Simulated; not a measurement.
Is this GdHf3 stable against decomposition?

All numbers below come from DFT PBE, scalar-relativistic, plane waves, PAW. Settings: cutoff 420 eV, Γ-centred meshes spaced at most about 0.3 Å⁻¹, and about 0.25 Å⁻¹ or finer for metals (2π included), Gaussian smearing. Spin is collinear.

Formation energies are uncorrected and refer to the elements' standard structures at the same level.

These are static total energies at zero pressure. These runs have no spin–orbit coupling, which can matter for Hf. The 4f shell of Gd is treated without a Hubbard U, which places its levels poorly. Another magnetic order may lie lower.

The only competitors are the elements: no database compound of this system was among the rivals.

The candidate was reached from: SrEu3 type (Pm-3m).

```
Hf Gd
1.0
     4.59174    0.00000    0.00000
     0.00000    4.59174    0.00000
     0.00000    0.00000    4.59174
Hf Gd
3 1
Direct
  0.00000 0.50000 0.50000
  0.50000 0.00000 0.50000
  0.50000 0.50000 0.00000
  0.00000 0.00000 0.00000
```

Question: Is it stable, and against what?

Answer: Not stable. Its formation energy is 0.185 eV/atom. The lowest competing mixture at this composition is this:

```json
{"phase": "Gd", "space group": "-", "source": "element", "share of atoms": "0.2500", "ΔE_f (eV/atom)": "0.000"}
{"phase": "Hf", "space group": "-", "source": "element", "share of atoms": "0.7500", "ΔE_f (eV/atom)": "-0.0011"}
```

The lowest database cell of Hf (-0.0011) lies slightly below the reference, hence the non-zero entry.

The mixture lies at -0.001 eV/atom, and the candidate lies 186 meV/atom above it. The candidate matches no cell in the subsets of the Crystallography Open Database and the Materials Project at hand. It is metastable at best. Whether it is a true minimum wasn't tested by phonons. It has the Cu3Au (L1_2) type. It carries parallel moments up to 7.1 μB.
